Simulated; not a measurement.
Relativity in RbCl

```
CELL_PARAMETERS angstrom
0.00000 3.70530 3.70530
3.70530 0.00000 3.70530
3.70530 3.70530 0.00000
ATOMIC_POSITIONS crystal
Rb 0.00000 0.00000 0.00000
Cl 0.25000 0.25000 0.25000
```

Atom numbers follow the list: Rb1, Cl2.

The structure comes from a relaxation in the same program, started in the zincblende type, and has space group F-43m. Whether it is a known phase or the ground state wasn't checked.

One fixed cell is solved with PBE by full-potential LAPW under different relativistic treatments. Pressure is positive in compression.

Settings: a Γ-centred 11×11×11 k mesh, Fermi–Dirac smearing of 0.05 eV, basis error target 0.5 meV/atom, no spin polarisation.

```json
{"setting": "scalar-relativistic", "P (GPa)": "0.04", "gap over the k mesh and a high-symmetry path (eV)": "4.46", "lowest level at Γ above −25 eV, from the valence-band top or, without a gap, the Fermi level (eV)": "-24.16"}
{"setting": "non-relativistic", "P (GPa)": "?", "gap over the k mesh and a high-symmetry path (eV)": "4.56", "lowest level at Γ above −25 eV, from the valence-band top or, without a gap, the Fermi level (eV)": "?"}
{"setting": "with spin–orbit coupling", "P (GPa)": "0.04", "gap over the k mesh and a high-symmetry path (eV)": "4.43", "lowest level at Γ above −25 eV, from the valence-band top or, without a gap, the Fermi level (eV)": "-24.17"}
```

Problem. What belongs in the row "non-relativistic", column "lowest level at Γ above −25 eV, from the valence-band top or, without a gap, the Fermi level (eV)"?

Solution. -23.01.

Problem. What belongs in the row "non-relativistic", column "P (GPa)"?

Solution. 0.12.

Run times: 3 timed runs behind this (inputs of 2 atoms) took 17 s to 2.5 min of wall time each, on one thread (processor not recorded). Launch command of the longest: `dft run input.yaml --threads 1 --pin off --max-ram 2048MiB --backend cpu --events-out ev --progress --plain --runs-dir out`. The program was a development build.
